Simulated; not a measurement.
SiSnHCl as a chair-type functionalised monolayer, relaxed with r2SCAN. The sheet's in-plane cell has a = 4.319 Å, b = 4.319 Å (γ = 120.0°), and its outermost atoms lie 4.56 Å apart along the normal. Si is surrounded by 1 H at 1.50 Å and 3 Sn at 2.60 Å; Sn is surrounded by 1 Cl at 2.33 Å and 3 Si at 2.60 Å; H is surrounded by 1 Si at 1.50 Å; Cl is surrounded by 1 Sn at 2.33 Å.

```cif
data_structure
_symmetry_space_group_name_H-M 'P 1'
_symmetry_Int_Tables_number 1
_cell_length_a 4.3188
_cell_length_b 4.3188
_cell_length_c 32.8531
_cell_angle_alpha 90.000
_cell_angle_beta 90.000
_cell_angle_gamma 120.000
_cell_volume 530.68
loop_
_atom_site_label
_atom_site_type_symbol
_atom_site_fract_x
_atom_site_fract_y
_atom_site_fract_z
_atom_site_occupancy
Si1 Si 0.33333 0.66667 0.31491 1
Sn1 Sn 0.66667 0.33333 0.29270 1
H1 H 0.33333 0.66667 0.36049 1
Cl1 Cl 0.66667 0.33333 0.22177 1
```
Two periodic directions, a and b.

The questions ask for values computed with a PAW code on this geometry. Simulation only: non-magnetic, and no claim that this is the phase found in nature.

Given (12×12×1 mesh): PBE gives a direct gap of 1.04 eV at Γ.

Problem. Estimate the gap with HSE06+SOC on 6×6×1.

Solution. The HSE06+SOC gap is direct at Γ: 1.62 eV. Spin-orbit coupling itself accounts for -0.095 eV. The gap differs by +0.58 eV from PBE's.

Problem. What does r2SCAN0 give for the gap (6×6×1 mesh)?

Solution. r2SCAN0 gives a direct gap of 2.46 eV at Γ. The gap differs by +1.42 eV from PBE's.

Problem. Roughly how does the cost of the HSE06 run (6×6×1) compare with r2SCAN's (12×12×1)?

Solution. About 8 times as much (10 core-minutes against 80 core-seconds, on 4 threads of Arm Neoverse V1, on a shared host).

Only the levels marked +SOC include spin-orbit coupling.

The meshes of the hybrids are coarse, so their gaps aren't converged to the digits shown.

For some runs the program warns that the potential is rough where the density is thin, which bears on empty states near the vacuum.
